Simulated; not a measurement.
The numbers come from plane-wave PAW DFT: PBEsol, no spin polarisation, 420 eV, 5×5×5 Γ-centred k points, cold occupations (width 0.0251 eV). Nothing was relaxed.

Computed maps in the lattice plane spanned by a (left to right, 5.94 Å, 18 points from zero) and b (bottom to top, 5.94 Å, 18 points from zero), 90° apart, at height 0.000 along c. The fields are smooth PAW ones with compensation charges, not the true ones near nuclei.

Valence density. Digits on a logarithmic scale: 0 up to 0.03 e/Å³, each further digit a factor of 1.6, 9 from 1.3 e/Å³ up:
```
999643100000124699
998543210001234589
765443321112334456
444444333223344444
223344444444444333
112334456665443321
001234579997543210
000124699999643100
000124699999642100
000134699999642100
001234579997543210
112334456665443321
233344444444444332
444444332233344444
765443321112334456
998543210001234589
999642100000134699
999742100000124799
```

ELF. Ten even steps from '0' (0.00) to '9' (0.87):
```
875211100000011257
653222210000122235
322234421001233222
112355431112455321
112355432223455421
001244322222344421
000123222222233210
000012220002221100
000012220002221000
000112220002221000
001233222222232100
012444322222344210
112455432223455321
112355421113455321
322233210012443222
653222100001222235
875211000000111257
986311000000011368
```

Q: The cell is InAgSe$_{2}$. Which atoms lie within 0.2 Å of this plane, and where (fractions of a and b)?

A: Ag at (0.00, 0.00), In at (0.50, 0.50). The whole cell:
```xyz
8
Lattice="0.0000 5.9374 0.0000 5.9374 0.0000 0.0000 2.9687 2.9687 -5.8253" Properties=species:S:1:pos:R:3 pbc="T T T"
Ag    0.0000    0.0000    0.0000
Ag    2.9687    5.9374   -2.9127
In    2.9687    2.9687    0.0000
In    5.9374    2.9687   -2.9127
Se    4.4567    4.4531   -4.3690
Se    1.4844    4.4494   -1.4563
Se    7.4181    7.4218   -4.3690
Se    4.4531    1.4880   -1.4563
```

Origin: a known structure type with other elements, at an estimated volume, so it need not be a known compound.

The run behind this (8 atoms in its input) took 3.1 min on one thread (processor not recorded). The program was a development build.
